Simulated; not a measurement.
Method: DFT PBE, scalar-relativistic, plane waves, PAW. Each cell gets a short relaxation within its symmetry: 420 eV, a coarse mesh through Γ, smearing of 0.15 eV, at most 16 steps to 0.08 eV/Å and 0.8 GPa. Magnetic atoms start with parallel moments. Energies are free energies per atom, good to about 0.1 eV/atom between metallic cells, end volumes are rough, and groups of ends are read at 0.1 Å.

Two unrelaxed guesses for ZrMn2N2:

A.

Space group P6/mmm (No. 191). a = 4.222 Å, b = 4.222 Å, c = 4.839 Å, α = 90.00°, β = 90.00°, γ = 120.00°
| atom | site | symmetry | x | y | z |
| --- | --- | --- | --- | --- | --- |
| Zr | 1b | 6/mmm | 0.0000 | 0.0000 | 0.5000 |
| Mn | 2c | -6m2 | 0.3333 | 0.6667 | 0.0000 |
| N | 2d | -6m2 | 0.3333 | 0.6667 | 0.5000 |

B.

Space group P4/mbm (No. 127). a = 6.342 Å, b = 6.342 Å, c = 3.196 Å, α = 90.00°, β = 90.00°, γ = 90.00°
```tsv
atom	site	symmetry	x	y	z
Zr	2a	4/m..	0.5000	0.5000	0.0000
Mn	4h	m.2m	0.6714	0.1714	0.5000
N	4g	m.2m	0.1205	0.6205	0.0000
```

Task: Which is lower as given, and which after relaxing?

Result: As given, B is lower by 0.35 eV/atom. Relaxed, A is lower by 0.47 eV/atom, so the order turns round. A goes from P6/mmm at 14.9 Å³/atom to P6/mmm at 11.1 Å³/atom and gains 1.23 eV/atom. B goes from P4/mbm at 12.9 Å³/atom to P4/mbm at 11.6 Å³/atom and gains 0.41 eV/atom. The closest pair in A goes from Mn–N at 2.42 Å to Mn–N at 1.77 Å. The closest pair in B goes from N–N at 2.16 Å to Mn–N at 2.18 Å. At the end: counting N atoms around Mn and Zr (those within 1.25 times the shortest such distance or 1.15 times the sum of covalent radii, 1.27 where that leaves under three; a plus sign parts nearer from farther groups), A has Zr 6, Mn 2 and B has Zr 4, Mn 2+4.

Other magnetic orders may lie lower.

Timing: of two of the runs behind this (PBE cell relaxation; inputs of 5 to 10 atoms), the shorter needed 71 s of wall time and the longer 3.6 min, on one thread of Arm Neoverse N1. Launch command: `dft run input.yaml --threads 1 --pin off --max-ram 2560MiB --backend cpu --events-out ev --progress --plain --runs-dir out`. The hosts were shared, and the program was a development build.
